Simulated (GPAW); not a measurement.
Runs of GPAW 26.7.0 on C. Symmetry: P4/mmm, No. 123, tetragonal system. Conventional cell: a = 4.255 Å, b = 4.255 Å, c = 1.282 Å, α = 90.00°, β = 90.00°, γ = 90.00°. Around C (site symmetry 4/mmm) lie 2 C at 1.28 Å. The cell was built by a generator and needn't be a form met in nature.

```tsv
level	gap on the mesh (eV)	pressure (GPa)	relaxed volume (Å³/atom)
PBE+D3	none	-0.1	14.05
PBE+D3M(BJ)	none	0.0	(a)
PBE+D3(op)	none	0.0	13.51
PBE+D3(BJ)	none	0.0	13.51
PBE+D3(BJ)+ATM	none	0.0	13.52
PBE	none	0.1	15.01
```

Alike in all rows: task relaxation of cell and atoms; potentials or basis GPAW PAW data sets (gpaw-data 1.2.1), pw; no spin polarisation; cell relaxed; k mesh 6 × 6 × 20; cutoff (eV) 800; smearing fermi-dirac 0.05 eV.

Estimate the missing entries.

(a) 13.22.

Caveats: the real-space grid changes only in steps as the cell moves; the volume moved by over 15 % at a fixed basis, so the end points are rough; pairwise dispersion overbinds metals, which lowers pressure and volume (some runs).

A gap of «none» marks a metal or a gap under the smearing width.

Cost: 6 timed runs behind this took 2.1 to 2.7 min of wall time each (median 2.4 min), on one thread of Intel Xeon Platinum 8488C (Sapphire Rapids). Among them: PBE+D3(BJ) cell relaxation, 2.2 min; PBE+D3 cell relaxation, 2.2 min; PBE cell relaxation, 2.6 min. Each time covers all that its run computed. The hosts were shared, so the times are rough.
